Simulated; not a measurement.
**BeBrF: rattling a relaxed structure**

The structure comes from a generated guess, relaxed at this level; another structure or a mixture of phases may lie lower.

The calculation used DFT PBE+D3(BJ), scalar-relativistic, plane waves, PAW. Settings: cutoff 420 eV, Γ-centred mesh 9×9×6 on the computed 3-atom cell, Gaussian smearing of 0.02 eV; no spin polarisation.

The cell below (3 atoms, space group P3m1 (No. 156)) is relaxed within its symmetry.

```
CELL_PARAMETERS angstrom
3.17765 0.00000 0.00000
-1.58882 2.75193 0.00000
0.00000 0.00000 5.19343
ATOMIC_POSITIONS crystal
Be 0.66667 0.33333 0.84603
Br 0.33333 0.66667 0.57977
F 0.00000 0.00000 0.00931
```

For the test a repeat of it with 6 atoms (edges 3.18, 3.18, 10.39 Å) was strained at random (σ = 1.5 % a component), the atoms were moved at random (σ = 0.15 Å), and all was relaxed again on a coarse 6×6×2 mesh (in the run’s order of axes) with 0.10 eV smearing, with no symmetry imposed.

Question: Does it come back?

Answer: It doesn't return. The energy falls by 381 meV/atom on that mesh, the volume changes by 9.3 %, and the end has space group Pmm2 (No. 25) at a loose tolerance. Relaxed again on a 10×8×6 mesh with 0.02 eV smearing, the new structure lies 380 meV/atom below the first (mesh in the axes of the run's cell; the cell below is made exact in the group named). Space group Pmm2 (No. 25), orthorhombic, a = 3.064 Å, b = 3.522 Å, c = 4.602 Å. Around Be lie 2 F at 1.66 Å and 2 Br at 2.21 Å; Br is surrounded by 2 Be at 2.21 Å; around F lie 2 Be at 1.66 Å.

```
Be Br F
1.0
     3.06376    0.00000    0.00000
     0.00000    3.52201    0.00000
     0.00000    0.00000    4.60179
Be Br F
1 1 1
Direct
  0.00000 0.50000 0.13865
  0.00000 0.00000 0.42783
  0.50000 0.50000 0.99841
```

Wall time of the runs, where recorded: PBE+D3(BJ) single point (6 atoms), 1.4 s; PBE+D3(BJ) cell relaxation (3 runs, 3 to 6 atoms), 11 to 84 s each. They ran on one thread of Intel Xeon 6975P-C (Granite Rapids). Launch command: `dft run input.yaml --threads 1 --pin off --max-ram 2048MiB --backend cpu --events-out ev --progress --plain --runs-dir out`. The times give a sense of scale, and aren't a controlled comparison. The hosts were shared with other jobs. The program was a development build.
